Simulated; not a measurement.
## CaHN₂, a known structure type with other elements, at an estimated volume

```yaml
crystal:
  lattice:
    - [3.77383, 0.00000, 0.00000]
    - [0.00000, 3.46437, 0.00000]
    - [0.00000, 0.00000, 7.23130]
  atoms:
    - { symbol: Ca, position: [0.08600, 0.00000, 0.84900] }
    - { symbol: Ca, position: [0.58600, 0.50000, 0.15100] }
    - { symbol: H, position: [0.08200, 0.00000, 0.41000] }
    - { symbol: H, position: [0.58200, 0.50000, 0.59000] }
    - { symbol: N, position: [0.58840, 0.00000, 0.47260] }
    - { symbol: N, position: [0.08840, 0.50000, 0.52740] }
    - { symbol: N, position: [0.11970, 0.00000, 0.16270] }
    - { symbol: N, position: [0.61970, 0.50000, 0.83730] }
```

Level: PBE, no spin polarisation; 420 eV; 9×9×5 Γ-centred mesh; cold occupations (width 0.1912 eV); the program, fixed geometry.

(1) What do density and ELF say about some of the short contacts?

(2) Is there a gap?

(3) Is the cell too large or too small?

(4) What is the formation energy?

Origin: a known structure type with other elements, at an estimated volume, so it need not be a known compound. Caveats: many states at the Fermi level without spin polarisation, so a magnetic state may lie lower; atoms or cell far from equilibrium; wide smearing.

Results:

(1) H–N at 1.79 Å: least valence density 0.35 e/Å³ and ELF 0.59 there. Ca–N at 2.27 Å: least valence density 0.34 e/Å³ and ELF 0.11 there. These are pseudo-fields; inside the PAW spheres they differ from the all-electron ones.

(2) It is a metal, with about 7.9 states/eV a cell as the mean within 0.25 eV of the Fermi level, mostly N p (95 %).

(3) The pressure is -12.0 GPa (compression positive), so with the atoms held at these fractions the cell would first shrink; the forces are large, so a full relaxation may end otherwise. The principal stresses -14.8, -11.5, -9.7 GPa differ, so its shape would change too.

(4) 1.19 eV an atom against the elements' usual phases (free molecules for gases, crystals otherwise, with no correction for O₂ or N₂), so at this geometry it isn't bound against them. Relaxing would lower it.

The run behind this (8 atoms in its input) needed 73 s of wall time on one thread (processor not recorded). The program was a development build.
